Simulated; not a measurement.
Level of theory: DFT PBE, scalar-relativistic, plane waves, PAW, and for the lanthanide a 4f-in-core norm-conserving potential. Settings: cutoff 690 eV, Γ-centred meshes spaced at most about 0.3 Å⁻¹, and about 0.25 Å⁻¹ or finer for metals (2π included), Gaussian smearing. Spin is collinear.

Temperature and zero-point effects are left out.

Question: Order these relaxed structures of TbRuF3 by energy, lowest first, with the energy over the lowest of them.
1.
(parallel moments up to 2.6 μB)
Space group Pm-3m (No. 221). a = 4.465 Å, b = 4.465 Å, c = 4.465 Å, α = 90.00°, β = 90.00°, γ = 90.00°
| atom | site | symmetry | x | y | z |
| --- | --- | --- | --- | --- | --- |
| Tb | 1b | m-3m | 0.5000 | 0.5000 | 0.5000 |
| Ru | 1a | m-3m | 0.0000 | 0.0000 | 0.0000 |
| F | 3c | 4/mm.m | 0.0000 | 0.5000 | 0.5000 |

2.
(opposed moments up to 0.5 μB)
Space group Pm-3m (No. 221). a = 4.273 Å, b = 4.273 Å, c = 4.273 Å, α = 90.00°, β = 90.00°, γ = 90.00°
```json
{"atom": "Tb", "site": "1b", "symmetry": "m-3m", "x": "0.5000", "y": "0.5000", "z": "0.5000"}
{"atom": "Ru", "site": "1a", "symmetry": "m-3m", "x": "0.0000", "y": "0.0000", "z": "0.0000"}
{"atom": "F", "site": "3d", "symmetry": "4/mm.m", "x": "0.0000", "y": "0.5000", "z": "0.0000"}
```

Answer: 1 (0 meV/atom), 2 (749 meV/atom). Forms: cell 1 cubic perovskite type, Pm-3m; cell 2 cubic perovskite type, Pm-3m. Counting F atoms around Ru and Tb (those within 1.25 times the shortest such distance or 1.15 times the sum of covalent radii, 1.27 where that leaves under three; the shortest distance is added where it exceeds 1.18 times the sum of covalent radii): cell 1 has Tb 6, Ru 12 from 3.2 Å; cell 2 has Tb 12 from 3.0 Å, Ru 6. Both come from invented guesses.

Another magnetic order may lie lower. Cells relaxed within their symmetry can be saddle points. Some structure types and database cells were kept out of the candidates from the start, so a known form may be missing.

The lanthanide is trivalent by construction, without f bands, f moments or other valences.
